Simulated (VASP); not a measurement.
The system is DyN.

```
CELL_PARAMETERS angstrom
0.00000 2.45250 2.45250
2.45250 0.00000 2.45250
2.45250 2.45250 0.00000
ATOMIC_POSITIONS crystal
Dy 0.50000 0.50000 0.50000
N 0.00000 0.00000 0.00000
```

The cell comes from a database or a generator and needn't be the stable form of this composition.

Base run:

| Property | Result |
| --- | --- |
| Program | VASP 6.6.1 |
| Functional | PBEsol |
| Potentials or basis | VASP PAW PBE potentials, release 64 (Dy, N) |
| Cutoff | 520 eV |
| k mesh | 7 × 7 × 7 |
| Occupations | gaussian, width 0.05 eV |
| Spin | collinear spin, ferromagnetic start |
| Starting moments | [5.0, 0.0] μB |
| Hubbard terms | Dy f U = 8 eV |

Its results: pressure -2.8 GPa; site moments Dy +4.78; N +0.08 μB.

Question: The run is repeated on the same cell with these changes: fixed moment from none to 4 μB. What comes out?

Answer: Pressure 0.4 GPa; site moments Dy +4.35; N -0.28 μB.

Caveats: the magnetic or orbital state may not be the lowest; the PAW data sets were made with another functional, which shifts forces and pressure a little; the total moment is fixed, so each spin has its own Fermi level (some runs).

Of two timed runs behind this (PBEsol+U single point; inputs of 2 atoms), the shorter took 2.3 min of wall time and the longer 3.6 min, on one MPI rank of AMD EPYC 7R43 (Zen 3). Launch command: `mpirun -np 1 vasp_std > vasp.out`. The hosts were shared with other jobs.
